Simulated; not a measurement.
**LaSe: further runs on the relaxed cell**

One table from this session's results is given with a row withheld; the runs are named, their logs left out.

Computed with an electronic-structure code (DFT PBE, scalar-relativistic, plane waves, PAW, unless a step's input says otherwise).

1 further run of the same task is left out (set aside as unsound or not needed).

## The system as given

The structure is cubic, space group Fm-3m (No. 225). The conventional cell has a = 6.106 Å, b = 6.106 Å, c = 6.106 Å, α = 90.00°, β = 90.00°, γ = 90.00°. La (site symmetry m-3m) has 6 Se at 3.05 Å as nearest neighbours. Se (site symmetry m-3m) is surrounded by 6 La at 3.05 Å.

As a file:

```xyz
2
Lattice="0.0000 3.0529 3.0529 3.0529 0.0000 3.0529 3.0529 3.0529 0.0000" Properties=species:S:1:pos:R:3 pbc="T T T"
La    0.0000    0.0000    0.0000
Se    3.0529    3.0529    3.0529
```

It is the result of an earlier relaxation at this level (volume 28.45 Å³/atom; gap on the mesh: none (metal)).

The first run:

The input, input.yaml:

```yaml
crystal:
  lattice:
    - [0.0, 3.052917535, 3.052917535]
    - [3.052917535, 0.0, 3.052917535]
    - [3.052917535, 3.052917535, 0.0]
  atoms:
    - { symbol: La, position: [0.0, 0.0, 0.0] }
    - { symbol: Se, position: [0.5, 0.5, 0.5] }
basis:
  ecutwfc: 420
kpoints:
  mp_grid: { grid: [12, 12, 12] }
  band_path:
    path:
      - [[0.0, 0.0, 0.0], [0.5, 0.0, 0.5], [0.625, 0.25, 0.625]]
      - [[0.375, 0.375, 0.75], [0.0, 0.0, 0.0], [0.5, 0.5, 0.5], [0.5, 0.25, 0.75], [0.5, 0.0, 0.5]]
    npoints: 14
hamiltonian:
  xc: pbe
scf:
  occupations: { method: gaussian, width: 0.1 }
  n_extra_bands: 6
output:
  forces: true
  stress: true
  eigenvalues: true
  populations: true
  dos: { projected: true, de: 0.02, nscf_kmesh: { grid: [18, 18, 18] } }
  bader: true
  write_density: true
  write_potential: true
  elf: true
  volumetric_format: npy
```

Started as:

```console
$ dft run input.yaml --threads 1 --pin off --max-ram 2560MiB --backend cpu --events-out ev --progress --plain --runs-dir out
```

Among the steps run: Static run: bands, density of states and charges; The cell under PBEsol; The cell under LDA; The cell under PBE+D3(BJ).

One of the session's tables, all rows but one given; the rest of the session is left out.

| functional | a (Å) | b (Å) | c (Å) | volume (Å³/atom) |
| --- | --- | --- | --- | --- |
| PBE | 4.317 | 4.317 | 4.317 | 28.45 |
| PBEsol | 4.256 | 4.256 | 4.256 | 27.25 |
| LDA | ? | ? | ? | ? |
| PBE+D3(BJ) | 4.267 | 4.267 | 4.267 | 27.46 |

**Question.** Estimate the row for LDA.

The run gave: a (Å): 4.226; b (Å): 4.226; c (Å): 4.226; volume (Å³/atom): 26.68. In the column «a (Å)» it is the lowest.

Caveats from the session: PBE+D3(BJ) comes nearest to the reported cell (-1.3 %), which holds thermal expansion that these runs lack. Only the runs so marked include spin-orbit coupling; the others lack it, which matters for elements this heavy. Spin polarisation is off in the runs that give these values; a magnetic solution could lie lower.

Wall-clock times with 2 atoms in the input, where recorded: PBE single point, 13 s; PBE cell relaxation, 24 s; PBE+D3(BJ) cell relaxation, 25 s; PBEsol cell relaxation, 25 s; LDA cell relaxation, 27 s; PBE single point with spin-orbit coupling, 69 s. They ran on one thread of Arm Neoverse V1 (where recorded). This isn't a like-for-like benchmark. Some hosts were shared, and the program was a development build.
